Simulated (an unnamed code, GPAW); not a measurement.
# hexatriene-1,6-dithiol between two Al chains: relaxation, then transmission at several levels, part 2 of 4

Wanted: T(E) of hexatriene-1,6-dithiol between two Al chains at a relaxed geometry in two programs, beside the unrelaxed structure.

GPAW 26.7.0 and the unnamed code; unnamed-code plane waves; relaxation of the junction with the lead ends held (the session's first sound run).

So far. Step 2 (Relaxing the atoms): The relaxation lowered the energy of the cell by 1.58 eV.

## 3. Plane waves, PBE

Plane waves give the reference curve, free of the bias of atom-centred orbitals.

This step: unnamed-code plane waves; Landauer transmission by layers, zero bias (unnamed code).

File input.yaml:

```yaml
crystal:
  lattice:
    - [12.0667901534, 0.0, 0.0]
    - [0.0, 9.0, 0.0]
    - [0.0, 0.0, 41.553383848]
  atoms:
    - { symbol: Al, position: [0.5, 0.5, 0.0288785145] }
    - { symbol: Al, position: [0.5, 0.5, 0.0866355436] }
    - { symbol: Al, position: [0.5, 0.5, 0.1443925727] }
    - { symbol: Al, position: [0.5, 0.5, 0.2021496018] }
    - { symbol: Al, position: [0.5, 0.5, 0.2599066309] }
    - { symbol: Al, position: [0.3750582459, 0.5007986862, 0.309833607] }
    - { symbol: Al, position: [0.4414390319, 0.5004921432, 0.3697978597] }
    - { symbol: S, position: [0.2948374813, 0.4999266661, 0.4033825093] }
    - { symbol: C, position: [0.3325544446, 0.4993291672, 0.4440681278] }
    - { symbol: H, position: [0.5088557379, 0.5009569803, 0.4431488545] }
    - { symbol: H, position: [0.2591115659, 0.4984046122, 0.45950381] }
    - { symbol: C, position: [0.4342375846, 0.4999044694, 0.4581773647] }
    - { symbol: C, position: [0.4493246413, 0.4990711578, 0.4923592866] }
    - { symbol: H, position: [0.624982672, 0.5007638591, 0.4927901103] }
    - { symbol: H, position: [0.3741436352, 0.4978791831, 0.5071353379] }
    - { symbol: C, position: [0.5498024972, 0.4995385289, 0.5075650968] }
    - { symbol: C, position: [0.5648850478, 0.4982484945, 0.5417481287] }
    - { symbol: H, position: [0.7400091457, 0.499924, 0.5404188013] }
    - { symbol: H, position: [0.4902685503, 0.4967451702, 0.5567739009] }
    - { symbol: C, position: [0.6665727253, 0.4985594758, 0.5558555289] }
    - { symbol: S, position: [0.7043051254, 0.4963318047, 0.5965379569] }
    - { symbol: Al, position: [0.5577928179, 0.5015738423, 0.6301366951] }
    - { symbol: Al, position: [0.6245107057, 0.4969123835, 0.6900666438] }
    - { symbol: Al, position: [0.5, 0.5, 0.7400933691] }
    - { symbol: Al, position: [0.5, 0.5, 0.7978503982] }
    - { symbol: Al, position: [0.5, 0.5, 0.8556074273] }
    - { symbol: Al, position: [0.5, 0.5, 0.9133644564] }
    - { symbol: Al, position: [0.5, 0.5, 0.9711214855] }
kpoints:
  mp_grid: { grid: [1, 1, 2] }
hamiltonian:
  xc: pbe
scf:
  occupations: { method: fermi_dirac, width: 0.1 }
output:
  transmission:
    leads: [[0, 1]]
    e_range: [-2, 2]
    de: 0.025
    kmesh: [1, 1]
    reduced_basis: true
  write_potential: true
  write_density: true
  volumetric_format: npy
  elf: true
```

On the command line:

```sh
$ dft run input.yaml --threads 4 --pin off --max-ram 8192MiB --backend cpu --events-out ev --progress --plain --runs-dir out
```

Numbers of over 12 decimals in the logs are rounded to 6 here.

Log:

```text
[...]
Crystal: 28 atoms, lattice volume = 4512.744 Å³
Basis set: ecut = 420 eV, 88173 PW (Γ)
Bands: 70, of which v1, the nominal top of the filled ones, is band 42 counted from 1 (41 counted from 0)
Symmetry: 1 space group operations
[...]
k-points: 2
[...]
SCF iter   1: F=—  HF=-10904.573078 eV  |F-HF|=—  |Δ(HF+E_count)|=         —  Δρ=1.87e-3  dr2=3.24e-1  ethr=1.77e-3  ⟨swp⟩=21.0  Hψ=1189  notcnv=0
[...]
SCF iter  11: F=-10904.548938 eV  HF=-10904.548938 eV  |F-HF|=1.04e-8  |Δ(HF+E_count)|=   1.35e-7  Δρ=6.66e-7  dr2=4.54e-8  ethr=1.19e-10  ⟨swp⟩=25.5  Hψ=529  notcnv=0
SCF 1 converged in 11 iterations: F = -10904.548938 eV  dr2 = 4.54e-8
[...]
transmission: 52 of 312 steps passed
transmission: 104 of 312 steps passed
[...]
transmission: 312 of 312 steps passed
WARN: The output density's exchange-correlation potential varies sharply where the density is thin. Do not read a vacuum level from v_tot or v_xc, or from such a field of the output density. On a cell that repeats whose density bears no net charge and no dipole along the vacuum's axis use v_es (v_loc + v_h of the components); under efield.dipole_correction with no amplitude use v_es + v_field, which holds any externa [...]
SCF converged after 11 iterations
Free energy (F): -10904.548938 eV
[...]
Internal energy: -10903.917216 eV  (E = F + TS)
E sigma→0 (E₀):  -10904.233077 eV
Entropy (-TS):   -0.631722 eV (-22.562 meV/atom)
Fermi energy:    -3.273728 eV
[...]
--- Band table (eV) ---
  k-point 0: bands = [... 38 lower, -3.6123, -3.4996, -3.4538, -3.3182, -3.2492, -3.1239, -2.9999, -2.8103, ... 24 higher]
  k-point 1: bands = [... 38 lower, -3.6121, -3.4906, -3.4543, -3.3375, -3.2480, -3.0926, -3.0016, -2.8588, ... 24 higher]
--- Transmission ---
  basis      : 959 plane waves across, 52 finite elements along
  points     : 1, standing for a mesh of 1 x 1
  filling    : by the input's occupations and mesh, since the crystals that have channels conduct as metals do. If one of these is a semiconductor, that mesh has misplaced its level
  energies   : 161 from -2.000000 to 2.000000 eV about the Fermi level, 0.025000 eV apart; the leads are filled to 0.000000 eV, and channels, transmission and decay are at 0.000000 eV
  crystal 0  : Al1, at the sites [0, 1], period 2.4000 Å, over 24.00 Å; its Hamiltonian steps by up to 3.4 meV
    offset         : up to 0.0000 Å between an atom of the period and one for which it stands
    filled         : 10.9 meV over the level at which it is neutral
    channels       : 2.000000e0 a spin
    conductance    : 1.4269e14 S/m² at 300 K; may be off by some 0.0 % by where its bands' edges are placed, 0.0 % from the distance to neutral
  junction   : crystal 0 to crystal 0, 0.70 to 39.85 Å
    transmission   : 2.928693e-2 a spin
    error estimate : 1.179576e-5 a spin from the reduction of the transverse basis, at the most 6.176253e-4 at 1.775000 eV
    conductance    : 2.0684e12 S/m² at 300 K (2.0685e12 on every other energy)
    error estimate : 0.0 % from the energy spacing and 0.0 % from band edges of the leads and from resonances (wavevectors taken as independent; lower de), 0.1 % from the reduction of the transverse basis, 1.4 % from the steps of its leads' Hamiltonians or their offsets (lay more layers), 2.4 % from the distance to neutral
    resistance     : 4.7646e-1 Ω µm² beyond half of each lead's own
```

It took 85 s on 4 threads of Intel Xeon 6975P-C (Granite Rapids), shared host; peak memory 4.4 GiB; 2.8 min of CPU time.

In the SCF lines HF is the Harris–Foulkes energy and dr2 the Hartree energy of the density residual, in eV; the loop may stop once dr2 is under the threshold and the program's other checks hold. Hψ counts applications of the Hamiltonian.

Numbers from this step:

| Quantity | Value |
| --- | --- |
| free energy | -10904.5489 eV |
| lead level | 0 eV from the Fermi level |
| transmission at the Fermi level (one spin) | 0.02929 |
| open channels of the lead at the Fermi level (one spin) | 2 |
| step of the potential along the lead | 3.4 meV |
| offset of the lead | 0 Å |
| filling of the lead less its bulk value, in size | 10.9 meV |
| conductance | 0.02899 G₀ |

One spin. The transmission, zone mean by energy, zero at the Fermi level:

```
energy (eV)  transmission, zone mean
     -2.000                   2.7e-5
     -1.900                   3.2e-5
     -1.800                   4.3e-5
     -1.700                   6.4e-5
     -1.600                   9.0e-5
     -1.500                   7.7e-5
     -1.400                   2.9e-5
     -1.300                   5.3e-6
     -1.200                        0
     -1.100                        0
     -1.000                        0
     -0.900                        0
     -0.800                        0
     -0.700                        0
     -0.600                        0
     -0.500                        0
     -0.400                        0
     -0.300                  0.00361
     -0.200                   0.0113
     -0.100                   0.0215
      0.000                   0.0293
      0.100                   0.0344
      0.200                   0.0402
      0.300                   0.0492
      0.400                   0.0624
      0.500                   0.0791
      0.600                   0.0972
      0.700                    0.114
      0.800                    0.128
      0.900                    0.140
      1.000                    0.155
      1.100                    0.175
      1.200                    0.207
      1.300                    0.259
      1.400                    0.343
      1.500                    0.478
      1.600                    0.678
      1.700                    0.899
      1.800                        1
      1.900                    0.928
      2.000                    0.796
```

One spin. Table of open channels, zone mean by energy, zero at the Fermi level:

```
energy (eV)  open channels, zone mean
     -2.000                         1
     -1.800                         1
     -1.600                         1
     -1.400                         1
     -1.200                         0
     -1.000                         0
     -0.800                         0
     -0.600                         0
     -0.400                         0
     -0.200                         2
      0.000                         2
      0.200                         2
      0.400                         2
      0.600                         2
      0.800                         2
      1.000                         3
      1.200                         3
      1.400                         3
      1.600                         3
      1.800                         3
      2.000                         3
```

Crystal 0, spin -, k parallel (0, 0); distinct values, listed up to 1.5 1/Å. The Im kz of the slowest decaying states by energy, zero at the Fermi level:

```
energy (eV)  decay 1 (Å⁻¹)  decay 2 (Å⁻¹)  decay 3 (Å⁻¹)  decay 4 (Å⁻¹)
    -2.0000          0.671          0.674           1.16           1.26
    -1.7500          0.616          0.619           1.14           1.24
    -1.5000          0.556          0.560           1.11           1.21
    -1.2500          0.489          0.493           1.08           1.18
    -1.0000         0.0781          0.411          0.415           1.05
    -0.7500          0.103          0.314          0.320           1.01
    -0.5000          0.116          0.168          0.178          0.982
    -0.2500          0.121          0.948           1.07           1.13
     0.0000          0.119          0.913           1.03           1.10
     0.2500          0.110          0.876           1.00           1.07
     0.5000         0.0938          0.838          0.969           1.04
     0.7500         0.0636          0.798          0.934           1.01
     1.0000          0.755          0.898          0.974          0.976
     1.2500          0.710          0.861          0.940          0.941
     1.5000          0.662          0.822          0.904          0.905
     1.7500           0.61          0.781          0.867          0.868
     2.0000          0.553          0.738          0.828          0.829
```

Crystal 0, spin -, k parallel (0, 0). Re kz of states that move upwards against energy, zero at the Fermi level:

```
energy (eV)  channel 1 (Å⁻¹)  channel 2 (Å⁻¹)  channel 3 (Å⁻¹)
     -2.000             1.13                -                -
     -1.800             1.16                -                -
     -1.600             1.20                -                -
     -1.400             1.24                -                -
     -1.200                -                -                -
     -1.000                -                -                -
     -0.800                -                -                -
     -0.600                -                -                -
     -0.400                -                -                -
     -0.200            0.229            0.237                -
      0.000            0.330            0.335                -
      0.200            0.406            0.410                -
      0.400            0.471            0.474                -
      0.600            0.527            0.530                -
      0.800            0.578            0.581                -
      1.000            -1.26            0.625            0.627
      1.200            -1.22            0.668            0.671
      1.400            -1.19            0.709            0.711
      1.600            -1.16            0.748            0.750
      1.800            -1.14            0.785            0.787
      2.000            -1.11            0.820            0.822
```

The electrostatic potential energy of an electron (with the applied field's), less the Fermi level, planar mean oscillates, so the rows of the table below give means over windows of 2.31 Å about each position, cut where the curve ends. Its first 14 maxima inside the range that stand out by 2 % of the span (Å: eV): 2.5: 3.94, 4.8: 3.94, 7.2: 3.94, 9.5: 3.89, 11.8: 3.62, 14.1: 3.90, 17.7: 3.84, 19.8: 3.79, 21.8: 3.79, 23.8: 3.84, 27.4: 3.89, 29.7: 3.63, 32.0: 3.89, 34.3: 3.94. Its first 14 minima: 1.2: 3.35, 3.6: 3.34, 6.1: 3.35, 8.4: 3.33, 10.8: 3.26, 12.8: 3.27, 16.6: 3.15, 18.6: 2.83, 20.8: 2.83, 22.9: 2.83, 25.0: 3.15, 28.7: 3.27, 30.7: 3.26, 33.2: 3.33.

The electrostatic potential energy of an electron (with the applied field's), less the Fermi level, planar mean by z; means over each step:

```
z (Å)  electrostatic potential energy of an electron (with the applied field's), less the Fermi level, planar mean (eV)
 1.16                                                                                                              3.59
 3.46                                                                                                              3.59
 5.77                                                                                                              3.59
 8.08                                                                                                              3.58
10.39                                                                                                              3.51
12.70                                                                                                              3.45
15.01                                                                                                              3.51
17.32                                                                                                              3.37
19.63                                                                                                              3.18
21.94                                                                                                              3.18
24.25                                                                                                              3.38
26.56                                                                                                              3.52
28.87                                                                                                              3.44
31.18                                                                                                              3.52
33.49                                                                                                              3.58
35.80                                                                                                              3.59
38.11                                                                                                              3.59
40.42                                                                                                              3.57
```

The valence density, planar mean oscillates, so the rows of the table below give means over windows of 2 Å about each position, cut where the curve ends. Its first 14 maxima inside the range that stand out by 2 % of the span (Å: e/Å³): 2.3: 0.0131, 4.6: 0.0131, 7.1: 0.0132, 9.4: 0.0132, 11.8: 0.0152, 16.4: 0.0405, 18.8: 0.0661, 20.8: 0.0662, 22.8: 0.0662, 25.1: 0.0405, 29.7: 0.0152, 32.2: 0.0132, 34.5: 0.0132, 36.9: 0.0131. Its first 14 minima: 1.2: 0.00942, 3.6: 0.00940, 5.9: 0.00946, 8.4: 0.00955, 10.7: 0.0101, 13.1: 0.0104, 17.6: 0.0242, 19.8: 0.0277, 21.8: 0.0277, 24.0: 0.0242, 28.4: 0.0104, 30.9: 0.0101, 33.2: 0.00955, 35.6: 0.00946.

Table of valence density, planar mean by z; means over each step:

z (Å), valence density, planar mean (e/Å³) and a bar from the least value:
```
        0     0.0119 #
        2     0.0117 
        4     0.0113 
        6     0.0112 
        8     0.0114 
       10     0.0118 #
       12     0.0132 ##
       14     0.0113 
       16     0.0265 #############
       18     0.0410 ##########################
       20     0.0452 ##############################
       22     0.0452 ##############################
       24     0.0352 #####################
       26     0.0206 ########
       28     0.0112 
       30     0.0130 ##
       32     0.0119 #
       34     0.0117 
       36     0.0113 
       38     0.0112 
       40     0.0113
```

Electrostatic potential energy in the ca plane at fractional y = 0.496, with atoms of Al and S and C and H within 0.2 Å of it. With pseudopotentials it is smooth inside the atoms' cores, unlike the true potential.

Ten even steps from '0' (-42 eV) to '9' (1 eV), each cell a mean:
```
99999999999999999999999999999999999999999999
99999999999999999999999999999999999999999999
99999999999999999999999999999999999999999999
99999999999999999999999999999999999999999999
99999999999999999999999999999999999999999999
99999999999985379975347999999999999999999999
99999999999985244640102799999988899999999999
99999999889998300240003789998655578999999999
99999997248987400476456667887567558999999999
99999998422562026899885555587556558887899987
99889999600030007999974676578765677655578755
98217887521375323899986555689988986577567557
99631252005899843899998777899999997566567656
99710032005899999999999999999999998765688865
88522377631699999999999999999999999988999998
64001799974799999999999999999999999999999999
24102799999999999999999999999999999999999999
47761289999999999999999999999999999999999999
89997799999999999999999999999999999999999999
99999999999999999999999999999999999999999999
99999999999999999999999999999999999999999999
99999999999999999999999999999999999999999999
99999999999999999999999999999999999999999999
99999999999999999999999999999999999999999999
```
Columns run along c (16.0 Å, from fractional 0.42 to 0.81 of the cell; values clipped at the 3rd and 97th percentile), rows up along a (12.1 Å). Atoms in or near the plane, at fractional coordinates: C at (0.44, 0.33), H at (0.44, 0.51), H at (0.46, 0.26), C at (0.46, 0.43), C at (0.49, 0.45), H at (0.49, 0.62), H at (0.51, 0.37), C at (0.51, 0.55), C at (0.54, 0.56), H at (0.54, 0.74), H at (0.56, 0.49), C at (0.56, 0.67), S at (0.60, 0.70), Al at (0.63, 0.56) and more.

ELF in the ca plane at fractional y = 0.496, with atoms of Al and S and C and H within 0.2 Å of it. It is the smooth field of the valence electrons, not physical close to the nuclei.

Values in units of 1e-1, 13 rows by 16 columns, each cell a mean:
```
0.0 0.0 0.0 0.0 0.0 0.0 0.0 0.0 0.3 0.4 0.0 0.0 0.2 0.3 0.1 0.0
0.0 0.0 0.0 0.0 0.0 0.7 2.0 0.1 2.5 4.1 0.6 0.1 2.4 3.0 0.8 0.1
0.3 0.0 0.0 0.1 0.1 2.7 9.3 3.2 6.0 8.6 2.4 1.4 7.7 7.7 3.0 0.3
2.7 0.1 0.0 1.9 5.5 1.7 8.9 6.8 6.0 5.8 3.3 4.7 9.5 9.2 5.4 0.8
6.7 0.3 0.6 2.3 9.9 5.6 4.5 5.1 6.4 7.9 4.2 7.9 6.2 5.7 7.2 2.6
8.7 1.1 8.1 2.7 6.0 5.4 5.6 6.0 1.6 5.5 2.5 8.5 5.5 6.9 8.1 4.6
7.1 1.7 9.1 6.6 5.5 6.1 5.2 9.8 3.0 7.1 8.0 8.9 3.6 7.7 5.6 4.6
5.8 2.9 5.1 5.1 6.0 7.9 2.0 6.6 1.3 6.9 9.7 7.8 1.6 6.5 8.2 7.0
7.6 6.1 5.1 5.6 3.1 9.7 4.5 0.2 0.1 4.5 8.2 4.0 0.6 3.5 5.3 4.0
7.2 6.2 5.9 9.8 3.3 3.0 2.2 0.0 0.0 1.4 2.9 0.6 0.1 0.7 1.1 0.8
7.4 6.9 1.3 7.9 4.1 0.0 0.0 0.0 0.0 0.1 0.2 0.0 0.0 0.1 0.1 0.1
2.5 2.5 0.1 0.7 0.6 0.0 0.0 0.0 0.0 0.0 0.0 0.0 0.0 0.0 0.0 0.0
0.2 0.2 0.0 0.0 0.0 0.0 0.0 0.0 0.0 0.0 0.0 0.0 0.0 0.0 0.0 0.0
```
Columns run along c (16.0 Å, from fractional 0.38 to 0.77 of the cell), rows up along a (12.1 Å). Atoms in or near the plane, at fractional coordinates: S at (0.40, 0.29), C at (0.44, 0.33), H at (0.44, 0.51), H at (0.46, 0.26), C at (0.46, 0.43), C at (0.49, 0.45), H at (0.49, 0.62), H at (0.51, 0.37), C at (0.51, 0.55), C at (0.54, 0.56), H at (0.54, 0.74), H at (0.56, 0.49), C at (0.56, 0.67), S at (0.60, 0.70) and more.

Valence density in the ca plane at fractional y = 0.496, with atoms of Al and S and C and H within 0.2 Å of it. It is the smooth field of the valence electrons, not physical close to the nuclei.

Values in e/Å³, 13 rows by 16 columns, each cell a mean:
```
0.0 0.0 0.0 0.0 0.0 0.0 0.0 0.0 0.0 0.0 0.0 0.0 0.0 0.0 0.0 0.0
0.0 0.0 0.0 0.0 0.0 0.0 0.0 0.0 0.0 0.0 0.0 0.0 0.0 0.0 0.0 0.0
0.0 0.0 0.0 0.0 0.0 0.0 0.1 0.1 0.2 0.3 0.0 0.0 0.0 0.0 0.0 0.0
0.0 0.0 0.0 0.0 0.0 0.0 0.8 1.1 0.9 0.8 0.2 0.1 0.1 0.1 0.0 0.0
0.0 0.0 0.0 0.0 0.5 0.4 0.7 1.7 0.8 0.8 0.2 0.2 0.2 0.1 0.1 0.0
0.0 0.0 0.1 0.1 0.7 1.7 1.7 1.1 0.1 0.2 0.1 0.3 0.2 0.2 0.2 0.1
0.1 0.1 0.9 1.0 1.3 1.3 0.6 1.0 0.1 0.1 0.2 0.1 0.1 0.1 0.2 0.2
0.3 0.2 0.8 1.7 1.4 1.1 0.1 0.1 0.0 0.0 0.1 0.0 0.0 0.0 0.1 0.1
0.8 0.9 1.5 1.0 0.2 0.4 0.0 0.0 0.0 0.0 0.0 0.0 0.0 0.0 0.0 0.0
0.7 0.8 0.7 1.0 0.0 0.0 0.0 0.0 0.0 0.0 0.0 0.0 0.0 0.0 0.0 0.0
0.1 0.2 0.0 0.1 0.0 0.0 0.0 0.0 0.0 0.0 0.0 0.0 0.0 0.0 0.0 0.0
0.0 0.0 0.0 0.0 0.0 0.0 0.0 0.0 0.0 0.0 0.0 0.0 0.0 0.0 0.0 0.0
0.0 0.0 0.0 0.0 0.0 0.0 0.0 0.0 0.0 0.0 0.0 0.0 0.0 0.0 0.0 0.0
```
Columns run along c (16.0 Å, from fractional 0.38 to 0.77 of the cell), rows up along a (12.1 Å). Atoms in or near the plane, at fractional coordinates: S at (0.40, 0.29), C at (0.44, 0.33), H at (0.44, 0.51), H at (0.46, 0.26), C at (0.46, 0.43), C at (0.49, 0.45), H at (0.49, 0.62), H at (0.51, 0.37), C at (0.51, 0.55), C at (0.54, 0.56), H at (0.54, 0.74), H at (0.56, 0.49), C at (0.56, 0.67), S at (0.60, 0.70) and more.

T at the Fermi level is 0.0293 of 2 open channels a spin.

[end of part 2 of 4]

[Logs are printed without paths, hosts, clocks, repeated set-up lines and the standing remarks that a program may print on its own settings, such as how far it seeks lower states.]

[Hosts, paths, dates, database ids (printed as entryN), source tags and the programs' standing remarks are cut or masked in the printed files.]
